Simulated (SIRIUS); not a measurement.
# Pt2W (Fm-3m) in SIRIUS: reference runs

How does Pt2W come out in PBE? The cell is run as given.

Everything below comes from runs of SIRIUS 7.10.0. Logs are shortened: lines on timing, memory, paths and dates and some standing lists are left out, and cuts for length are marked. The log counts tension as positive stress, the text compression.

### Step 1. The crystal as given

Symmetry: Fm-3m, No. 225, cubic system. Conventional cell: a = 6.074 Å, b = 6.074 Å, c = 6.074 Å, α = 90.00°, β = 90.00°, γ = 90.00°. Around Pt (site symmetry -43m) lie 4 W at 2.63 Å. W (site symmetry m-3m) is surrounded by 8 Pt at 2.63 Å.

The cell was built by a generator and needn't be a form met in nature.

### Step 2. Single point, PBE

sirius.json reads:

```json
{
  "control": {
    "processing_unit": "cpu",
    "verbosity": 2,
    "num_bands_to_print": 35,
    "print_forces": true,
    "print_stress": true
  },
  "parameters": {
    "electronic_structure_method": "pseudopotential",
    "xc_functionals": ["XC_GGA_X_PBE", "XC_GGA_C_PBE"],
    "gk_cutoff": 9.2,
    "pw_cutoff": 18.4,
    "ngridk": [8, 8, 8],
    "shiftk": [0, 0, 0],
    "smearing": "fermi_dirac",
    "smearing_width": 0.0018374661,
    "num_bands": 35,
    "num_mag_dims": 0,
    "num_dft_iter": 100,
    "energy_tol": 1e-08,
    "density_tol": 1e-06
  },
  "iterative_solver": {
    "type": "davidson",
    "min_tolerance": 1e-09,
    "tolerance_scale": [0.1, 0.25]
  },
  "mixer": {
    "type": "anderson",
    "beta": 0.7,
    "max_history": 8
  },
  "settings": {
    "tol_ne": 1e-10,
    "pseudo_grid_cutoff": 6.5
  },
  "unit_cell": {
    "lattice_vectors": [
      [0.0, 5.739532877497, 5.739532877497],
      [5.739532877497, 0.0, 5.739532877497],
      [5.739532877497, 5.739532877497, 0.0]
    ],
    "atom_coordinate_units": "lattice",
    "atom_types": ["Pt", "W"],
    "atom_files": {
      "W": "W.json",
      "Pt": "Pt.json"
    },
    "atoms": {
      "Pt": [
        [0.25, 0.25, 0.25],
        [0.75, 0.75, 0.75]
      ],
      "W": [
        [0.0, 0.0, 0.0]
      ]
    }
  }
}
```

Potentials or basis: PseudoDojo 0.4.1 PBE standard (scalar relativistic).

Command:

```
upf_to_json W.upf
upf_to_json Pt.upf
OMP_NUM_THREADS=1 sirius.scf --input=sirius.json --output=out.json --task=0
```

The program printed:

```text
[info] SIRIUS version : 7.10.0
[info] number of MPI ranks           : 1
[info] MPI grid                      : 1 1
[info] maximum number of OMP threads : 1
[fft] FFT context for density and potential
[fft] =====================================
[fft]   comm size                             : 1
[fft]   plane wave cutoff                     : 18.4
[fft]   grid size                             : 50 50 50   total : 125000
[fft]   grid limits                           : -24 25   -24 25   -24 25
[fft]   number of G-vectors within the cutoff : 19847
[fft]   local number of G-vectors             : 19847
[fft]   number of G-shells                    : 1055
[fft] FFT context for coarse grid
[fft] =====================================
[fft]   comm size                             : 1
[fft]   plane wave cutoff                     : 18.4
[fft]   grid size                             : 50 50 50   total : 125000
[fft]   grid limits                           : -24 25   -24 25   -24 25
[fft]   number of G-vectors within the cutoff : 19847
[fft]   local number of G-vectors             : 19847
[fft]   number of G-shells                    : 1055
[unit cell] lattice vectors
[unit cell]   a1 :       0.0000000000      5.7395328775      5.7395328775
[unit cell]   a2 :       5.7395328775      0.0000000000      5.7395328775
[unit cell]   a3 :       5.7395328775      5.7395328775      0.0000000000
[unit cell] reciprocal lattice vectors
[unit cell]   b1 :      -0.5473603376      0.5473603376      0.5473603376
[unit cell]   b2 :       0.5473603376     -0.5473603376      0.5473603376
[unit cell]   b3 :       0.5473603376      0.5473603376     -0.5473603376
[unit cell] unit cell volume :       378.14611212 [a.u.^3]
[unit cell] 1/sqrt(omega)    :         0.05142451
[unit cell] MT volume        :         0.00000000 ( 0.00%)
[unit cell] IT volume        :       378.14611212 (100.00%)
[unit cell] number of atom types : 2
[unit cell] type id : 0 symbol : Pt mt_radius :  13.730000 num_atoms : 2
[unit cell] type id : 1 symbol :  W mt_radius :  13.950000 num_atoms : 1
[unit cell] total number of atoms : 3
[unit cell] number of symmetry classes : 2
[unit cell] number of PAW atoms : 0
[unit cell] atom id  type id  class id             position                      vector_field
[unit cell] ------------------------------------------------------------------------------------------
[unit cell]      0        0        0      0.25000   0.25000   0.25000      0.00000   0.00000   0.00000
[unit cell]      1        0        0      0.75000   0.75000   0.75000      0.00000   0.00000   0.00000
[unit cell]      2        1        1      0.00000   0.00000   0.00000      0.00000   0.00000   0.00000
[unit cell] atom id         position (Cartesian, a.u.)
[unit cell] ---------------------------------------------
[unit cell]      0       2.869766    2.869766    2.869766
[unit cell]      1       8.609299    8.609299    8.609299
[unit cell]      2       0.000000    0.000000    0.000000
[unit cell] class id : 0 atom id : 0 1
[unit cell] class id : 1 atom id : 2
[unit cell] minimum bond length:     4.970581
[unit cell] total number of pseudo wave-functions: 30
[sym] space group number   : 225
[sym] international symbol : Fm-3m
[sym] Hall symbol          : -F 4 2 3
[... 304 lines left out ...]
[diagonalize] average number of iterations: 1.27586
[diagonalize] Lowest band energies
[diagonalize] ik:    0   -2.955860   -2.955554   -2.071329   -1.271703   -1.271703   -1.271703   -1.269075   -1.269075   -1.269075   -0.754368   -0.754368   -0.754368    0.351775    0.462396    0.462396    0.510764    0.510764    0.510764    0.548750    0.548750    0.548750    0.644874    0.644874    0.666730    0.666730    0.666730    0.738652    0.738652    0.895858    0.996877    1.030111    1.030111    1.030111    1.061389    1.061389
[diagonalize] ik:    1   -2.955848   -2.955566   -2.071332   -1.271626   -1.271607   -1.271607   -1.269179   -1.269179   -1.269148   -0.754408   -0.754348   -0.754348    0.360905    0.466734    0.466734    0.503783    0.511485    0.511485    0.547618    0.547618    0.557001    0.627968    0.627968    0.642808    0.682105    0.682105    0.734757    0.734757    0.905475    0.980096    1.000580    1.018362    1.018362    1.052469    1.055499
[diagonalize] ik:    2   -2.955815   -2.955598   -2.071339   -1.271376   -1.271334   -1.271334   -1.269473   -1.269473   -1.269390   -0.754503   -0.754297   -0.754297    0.386526    0.479331    0.479331    0.495937    0.512196    0.512196    0.545972    0.545972    0.566183    0.595902    0.602459    0.602459    0.697725    0.697725    0.730529    0.730529    0.855976    0.955743    0.984823    0.984823    1.025807    1.068963    1.068963
[diagonalize] ik:    3   -2.955765   -2.955648   -2.071346   -1.270941   -1.270921   -1.270921   -1.269908   -1.269908   -1.269818   -0.754595   -0.754247   -0.754247    0.422090    0.496477    0.497992    0.497992    0.511439    0.511439    0.538072    0.545125    0.545125    0.576452    0.576452    0.578518    0.700228    0.700228    0.736101    0.736101    0.793297    0.945735    0.957536    0.957536    1.038159    1.085570    1.085570
[diagonalize] ik:    4   -2.955707   -2.955706   -2.071349   -1.270486   -1.270486   -1.270425   -1.270352   -1.270352   -1.270332   -0.754632   -0.754226   -0.754226    0.445784    0.504979    0.506362    0.508972    0.508972    0.513419    0.513419    0.541979    0.541979    0.563440    0.563440    0.576101    0.699266    0.699266    0.740377    0.740377    0.769320    0.941128    0.947299    0.947299    1.039243    1.092436    1.092436
[diagonalize] ...
[diagonalize] ik:   24   -2.955757   -2.955655   -2.071353   -1.272122   -1.271719   -1.271599   -1.269279   -1.268970   -1.268735   -0.754749   -0.754217   -0.754122    0.442784    0.469366    0.473538    0.498595    0.515655    0.517249    0.522161    0.563356    0.572661    0.589638    0.602680    0.653411    0.661861    0.694486    0.720271    0.720705    0.775208    0.806324    0.828496    0.995534    1.039659    1.150611    1.178155
[diagonalize] ik:   25   -2.955725   -2.955687   -2.071355   -1.272153   -1.271941   -1.271096   -1.269791   -1.268788   -1.268664   -0.754643   -0.754338   -0.754103    0.458152    0.463582    0.474981    0.499989    0.513936    0.529398    0.535224    0.552177    0.571434    0.584961    0.595680    0.631439    0.674286    0.682811    0.725845    0.741136    0.752351    0.785908    0.807342    1.018975    1.091696    1.127506    1.184729
[diagonalize] ik:   26   -2.955721   -2.955691   -2.071354   -1.272165   -1.271683   -1.270477   -1.270398   -1.269080   -1.268630   -0.754491   -0.754461   -0.754131    0.451178    0.474627    0.479324    0.494382    0.516703    0.532238    0.544771    0.547059    0.552280    0.580841    0.586723    0.631188    0.669459    0.688844    0.725104    0.742691    0.758721    0.790856    0.837547    1.031327    1.076213    1.127326    1.179843
[diagonalize] ik:   27   -2.955742   -2.955670   -2.071356   -1.272272   -1.272088   -1.271662   -1.269236   -1.268690   -1.268483   -0.754812   -0.754199   -0.754074    0.455637    0.461660    0.467835    0.508108    0.515608    0.517233    0.527662    0.559478    0.588068    0.594829    0.605053    0.656436    0.661913    0.681311    0.731247    0.748266    0.750574    0.756488    0.775030    0.997183    1.048967    1.195047    1.207507
[diagonalize] ik:   28   -2.955706   -2.955706   -2.071356   -1.272309   -1.272051   -1.270452   -1.270452   -1.268611   -1.268562   -0.754504   -0.754504   -0.754075    0.461085    0.461085    0.476387    0.491304    0.521450    0.545913    0.545913    0.546569    0.546569    0.586101    0.607396    0.644703    0.670892    0.670892    0.732939    0.753794    0.753794    0.763725    0.771490    1.087187    1.087187    1.095541    1.151801
[find] Charges and magnetic moments
[find] --------------------------------------------------------------------------------
[find] total charge          : 50.000000
[find] Energy
[find] --------------------------------------------------------------------------------
[find] valence_eval_sum               :     -21.64217598
[find] <rho|V^{XC}>                   :     -45.34919105
[find] <rho|E^{XC}>                   :     -64.00955333
[find] <mag|B^{XC}>                   :       0.00000000
[find] <rho|V^{H}>                    :     124.38333798
[find] one-electron contribution      :    -100.67632291 (Ha),    -201.35264581 (Ry)
[find] hartree contribution           :      62.19166899
[find] xc contribution                :     -64.00955333
[find] ewald contribution             :    -234.51917049
[find] PAW contribution               :       0.00000000
[find] smearing (-TS)                 :      -0.00088234
[find] SCF correction                 :       0.00000114
[find] Total energy                   :    -337.01337660 (Ha),    -674.02675319 (Ry)
[find] Free energy (E-TS)             :    -337.01425894 (Ha),    -674.02851788 (Ry)
[find] band gap (eV)                  :       0.00000000
[find] Efermi                         :       0.68601110
[find] iteration : 12, RMS : 2.690010975161e-08, energy difference : -8.463985068374e-11
[find] Hartree energy of density residual : 4.001889069109e-13
[find] bands are converged : true
[find] iterative solver converged : true
[find] converged after 13 SCF iterations!
[find] Charges and magnetic moments
[find] --------------------------------------------------------------------------------
[find] total charge          : 50.000000
[find] Energy
[find] --------------------------------------------------------------------------------
[find] valence_eval_sum               :     -21.64217598
[find] <rho|V^{XC}>                   :     -45.34919105
[find] <rho|E^{XC}>                   :     -64.00955333
[find] <mag|B^{XC}>                   :       0.00000000
[find] <rho|V^{H}>                    :     124.38333798
[find] one-electron contribution      :    -100.67632291 (Ha),    -201.35264581 (Ry)
[find] hartree contribution           :      62.19166899
[find] xc contribution                :     -64.00955333
[find] ewald contribution             :    -234.51917049
[find] PAW contribution               :       0.00000000
[find] smearing (-TS)                 :      -0.00088234
[find] SCF correction                 :       0.00000114
[find] Total energy                   :    -337.01337660 (Ha),    -674.02675319 (Ry)
[find] Free energy (E-TS)             :    -337.01425894 (Ha),    -674.02851788 (Ry)
[find] band gap (eV)                  :       0.00000000
[find] Efermi                         :       0.68601110
[ground_state] === stress tensor components [kbar] ===
[ground_state] === stress_kin ===
[ground_state] -49037.832461   -0.000000    0.000000
[ground_state]    -0.000000-49037.832461    0.000000
[ground_state]     0.000000    0.000000-49037.832461
[ground_state] === stress_har ===
[ground_state] -16129.055011   -0.000000    0.000000
[ground_state]    -0.000000-16129.055011    0.000000
[ground_state]     0.000000    0.000000-16129.055011
[ground_state] === stress_ewald ===
[ground_state] 60821.210678    0.000000    0.000000
[ground_state]     0.00000060821.210678   -0.000000
[ground_state]     0.000000   -0.00000060821.210678
[ground_state] === stress_vloc ===
[ground_state] 23135.149860    0.000000    0.000000
[ground_state]     0.00000023135.149860   -0.000000
[ground_state]     0.000000   -0.00000023135.149860
[ground_state] === stress_xc ===
[ground_state] -14095.812834   -0.000000    0.000000
[ground_state]    -0.000000-14095.812834    0.000000
[ground_state]     0.000000    0.000000-14095.812834
[ground_state] === stress_core ===
[ground_state] 25801.353902    0.000000   -0.000000
[ground_state]     0.00000025801.353902   -0.000000
[ground_state]    -0.000000   -0.00000025801.353902
[ground_state] === stress_nonloc ===
[ground_state] -30492.544351   -0.000000    0.000000
[ground_state]    -0.000000-30492.544351    0.000000
[ground_state]     0.000000    0.000000-30492.544351
[ground_state] === stress_us_nl ===
[ground_state] -30492.544351   -0.000000    0.000000
[ground_state]    -0.000000-30492.544351    0.000000
[ground_state]     0.000000    0.000000-30492.544351
[ground_state] === stress_total ===
[ground_state]     2.469782    0.000000    0.000000
[ground_state]     0.000000    2.469782   -0.000000
[ground_state]     0.000000   -0.000000    2.469782
[ground_state] ==== total Forces in Ha/bohr =====
[ground_state] atom:    0, force:      -0.0000000     -0.0000000     -0.0000000
[ground_state] atom:    1, force:      -0.0000000     -0.0000000     -0.0000000
[ground_state] atom:    2, force:       0.0000000      0.0000000      0.0000000
[ground_state] ==== ultrasoft contribution from Qij =====
[ground_state] atom:    0, force:       0.0000000      0.0000000      0.0000000
[ground_state] atom:    1, force:       0.0000000      0.0000000      0.0000000
[ground_state] atom:    2, force:       0.0000000      0.0000000      0.0000000
[ground_state] ==== non-local contribution from Beta-projector =====
[ground_state] atom:    0, force:       0.0000000      0.0000000      0.0000000
[ground_state] atom:    1, force:      -0.0000000     -0.0000000     -0.0000000
[ground_state] atom:    2, force:       0.0000000      0.0000000      0.0000000
[ground_state] ==== contribution from local potential =====
[ground_state] atom:    0, force:      -0.0000000     -0.0000000     -0.0000000
[ground_state] atom:    1, force:       0.0000000      0.0000000      0.0000000
[ground_state] atom:    2, force:       0.0000000      0.0000000      0.0000000
[ground_state] ==== contribution from core density =====
[ground_state] atom:    0, force:       0.0000000     -0.0000000     -0.0000000
[ground_state] atom:    1, force:       0.0000000      0.0000000      0.0000000
[ground_state] atom:    2, force:       0.0000000      0.0000000      0.0000000
[ground_state] ==== Ewald forces from ions =====
[ground_state] atom:    0, force:       0.0000000      0.0000000      0.0000000
[ground_state] atom:    1, force:       0.0000000      0.0000000      0.0000000
[ground_state] atom:    2, force:       0.0000000      0.0000000      0.0000000
[~DFT_ground_state] local op. applied: 31091
[~DFT_ground_state] evp. work count: 3546.73
[~DFT_ground_state] number of iterative solver steps: 1580
```

Wall time 3 min (1 thread of Arm Neoverse V2, shared host); peak memory 0.73 GiB.

What came out:

```yaml
Free_energy: -9170.6252 eV
Pressure: -0.2 GPa
Band_gap_on_the_k_mesh: none (metal or under the smearing width)
```

The run has no spin-orbit coupling, so splittings on Pt, W are missing.
